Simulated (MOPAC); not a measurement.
## SrTe: one setting at a time in MOPAC

Simulated with MOPAC 23.2.5. This is a test of settings. The cell was built from a prototype and was relaxed with r2SCAN in plane waves (unnamed code). It may be hypothetical. It is a single sheet, repeated along a and b, with vacuum along c. All runs are without spin polarisation.

In-plane lattice: a = 5.434 Å, b = 5.434 Å, γ = 120.0°; thickness between the outer nuclei 0.00 Å. Sr has 3 Te at 3.14 Å; Te has 3 Sr at 3.14 Å.

The base run uses PM7 on a cluster of 8 atoms.

```
PM7 1SCF GRADIENTS AUX(PRECISION=6) THREADS=1
crystal as a cluster of 2x2x1 conventional cells

Sr -0.000000 1 3.137055 1 8.200322 1
Te 2.716769 1 1.568527 1 8.199678 1
Sr -2.716769 1 7.842637 1 8.200322 1
Te -0.000000 1 6.274110 1 8.199678 1
Sr 5.433538 1 3.137055 1 8.200322 1
Te 8.150308 1 1.568527 1 8.199678 1
Sr 2.716769 1 7.842637 1 8.200322 1
Te 5.433538 1 6.274110 1 8.199678 1
Tv 10.867077 1 0.000000 1 0.000000 1
Tv -5.433538 1 9.411164 1 0.000000 1
```

Command: `mopac run.mop`. It took 0.08 s on 1 thread of Arm Neoverse V2, with other jobs on the host, peak memory 0.014 GiB.

It converged with a gap of 7.25 eV. MOPAC's gap is a Hartree-Fock orbital gap, usually far wider than a measured one, and its energy is the heat of formation.

Each further run moved one setting: method (Hamiltonian); cluster (size of the cluster in conventional cells). Changes are from the base run, which isn't itself converged in every setting; energies of another Hamiltonian, functional, basis or charge aren't compared.

| setting | how it ended | gap change (eV) | energy change (meV/atom) | time (s) |
| --- | --- | --- | --- | --- |
| method = PM3 | converged | -2.90 | – | 0.07 |
| method = MNDOD | refused | – | – | 0.04 |
| method = MNDO | converged | -3.37 | – | 0.06 |
| method = PM6-ORG | refused | – | – | 0.04 |
| method = PM8 (poor on purpose) | refused | – | – | 0.04 |
| cluster = 1x1x1 (poor on purpose) | converged | 0.00 | -42.7 | 0.05 |
| cluster = 3x3x1 | converged | -0.01 | -4.8 | 0.15 |

With method = MNDOD nothing was computed: the Hamiltonian has no parameters for an element here. With method = PM6-ORG nothing was computed: the Hamiltonian has no parameters for an element here. With method = PM8 nothing was computed: the Hamiltonian has no parameters for an element here.

The end of the log, shortened, for method = MNDOD:

```
    NO.       ATOM           X           Y           Z
 DATA ARE NOT AVAILABLE FOR ELEMENT NO. 38
 DATA ARE NOT AVAILABLE FOR ELEMENT NO. 52
          SOME ELEMENTS HAVE BEEN SPECIFIED FOR WHICH
          NO PARAMETERS ARE AVAILABLE.  CALCULATION STOPPED.
          Parameters for some elements are missing
           Empirical Formula: Sr4 Te4  =     8 atoms
 *     Error and normal termination messages reported in this calculation     *
 * Parameters for some elements are missing                                   *
 * JOB ENDED NORMALLY                                                         *
 TOTAL JOB TIME:             0.00 SECONDS
 == MOPAC DONE ==
```

Spin-orbit coupling is left out, which matters wherever the heavy atoms make up the band edges.
